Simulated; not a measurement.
The system is EuBr2.

```xyz
6
Lattice="4.0849 0.0000 0.0000 0.0000 4.0849 0.0000 0.0000 0.0000 9.9979" Properties=species:S:1:pos:R:3 pbc="T T T"
Eu    0.0000    0.0000    0.0000
Eu    2.0424    2.0424    4.9989
Br    0.0000    0.0000    3.3523
Br    2.0424    2.0424    8.3512
Br    0.0000    0.0000    6.6456
Br    2.0424    2.0424    1.6466
```

The cell comes from a database or a generator and needn't be the stable form of this composition.

The cell isn't the ideal one: another cell of the same crystal, with 6 atoms.

Base run:

* Program: an electronic-structure code
* Functional: PBEsol
* Potentials or basis: built-in PAW
* Cutoff: 420 eV (not typed: the program's choice for these potentials)
* k mesh: 5 × 5 × 2
* Occupations: gaussian, width 0.05 eV
* Spin: collinear spin, antiferromagnetic start
* Starting moments: [7.0, -7.0, 0.0, 0.0, 0.0, 0.0] μB
* Hubbard terms: Eu f U = 6 eV

Its results: band gap on the k mesh 1.95 eV; pressure -1.3 GPa; net moment 0.00 μB per cell; site moments Eu +6.95, -6.95; Br +0.02, -0.02 μB; largest force 0.647 eV/Å.

Q: The run is repeated on the same cell with these changes: functional from PBEsol to PBE; hubbard terms from Eu f U = 6 eV to Eu f U = 3 eV. What comes out?

A: Band gap on the k mesh 1.35 eV; pressure 1.3 GPa; net moment 0.00 μB per cell; site moments Eu +6.94, -6.94; Br +0.02, -0.02 μB; largest force 0.670 eV/Å.

Several settings changed at once, so the effect can't be laid on one alone.

Caveats: the magnetic or orbital state may not be the lowest; odd divisions of the mesh miss points on the zone boundary, where band edges often lie, so the gap on the mesh can be too wide; spin-orbit coupling is left out, which moves the levels of the heavy elements; the PAW data sets come from PBE, with cores solved anew for the run's functional, which leaves a small shift of forces and pressure (some runs).

A k mesh can miss the band edges.

Wall times with 6 atoms in the input: PBEsol+U single point, 45 s; PBE+U single point, 49 s. They ran on one thread of Intel Xeon at 2.3 GHz. Launch command: `dft run input.yaml --threads 1 --pin off --max-ram 3584MiB --backend cpu --events-out ev --progress --plain --runs-dir out`. Each time covers all that its run computed. The hosts were shared, so the times are rough. The program was a development build.
